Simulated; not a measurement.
Method: DFT PBE, scalar-relativistic, plane waves, PAW. Cutoff 420 eV, Γ-centred 8×6×8 mesh (6-atom cell), Gaussian smearing of 0.02 eV, no spin polarisation.

The zero of energy is the elements' standard structures at the same level (O₂ as a molecule); no fitted shifts are applied.

Q: Give a relaxed trial structure of an orthorhombic semiconductor made of Cd and O, with a gap near 0.8 eV, a formation energy near −0.51 eV/atom and a density near 6.04 g/cm³, in a cell of 6 atoms.

A: CdO₂, space group Pnnm (No. 58). Cd is surrounded by 6 O at 2.34 Å; O has 1 O at 1.49 Å and 3 Cd at 2.34 Å.

```cif
data_structure
_symmetry_space_group_name_H-M 'Pnnm'
_symmetry_Int_Tables_number 58
_cell_length_a 4.1506
_cell_length_b 5.3890
_cell_length_c 3.5517
_cell_angle_alpha 90.000
_cell_angle_beta 90.000
_cell_angle_gamma 90.000
_cell_volume 79.44
loop_
_atom_site_label
_atom_site_type_symbol
_atom_site_symmetry_multiplicity
_atom_site_Wyckoff_symbol
_atom_site_fract_x
_atom_site_fract_y
_atom_site_fract_z
_atom_site_occupancy
Cd1 Cd 2 a 0.00000 0.00000 0.00000 1
O1 O 4 g 0.85332 0.58040 0.00000 1
```

| Property | Result |
| --- | --- |
| Volume per atom | 13.24 Å³ |
| Density | 6.04 g/cm³ |
| Formation energy | −0.509 eV/atom |
| Gap on the 8×6×8 mesh of the 6-atom cell | 0.84 eV |

The cell was found from a proposed guess, not taken from experiment. Other answers may fit too; this one was computed.

Kohn–Sham gaps at this level usually fall short of measured ones. A later test with randomly moved atoms came back to the same energy, though modes that don't fit the test's cell weren't probed.

Timing: of two of the runs behind this (PBE cell relaxation; inputs of 6 atoms), the shorter took 8.2 s of wall time and the longer 24 s, on one thread of AMD EPYC 9R45 (Zen 5). Launch command: `dft run input.yaml --threads 1 --pin off --max-ram 2560MiB --backend cpu --events-out ev --progress --plain --runs-dir out`. The hosts were shared with other jobs. The program was a development build.
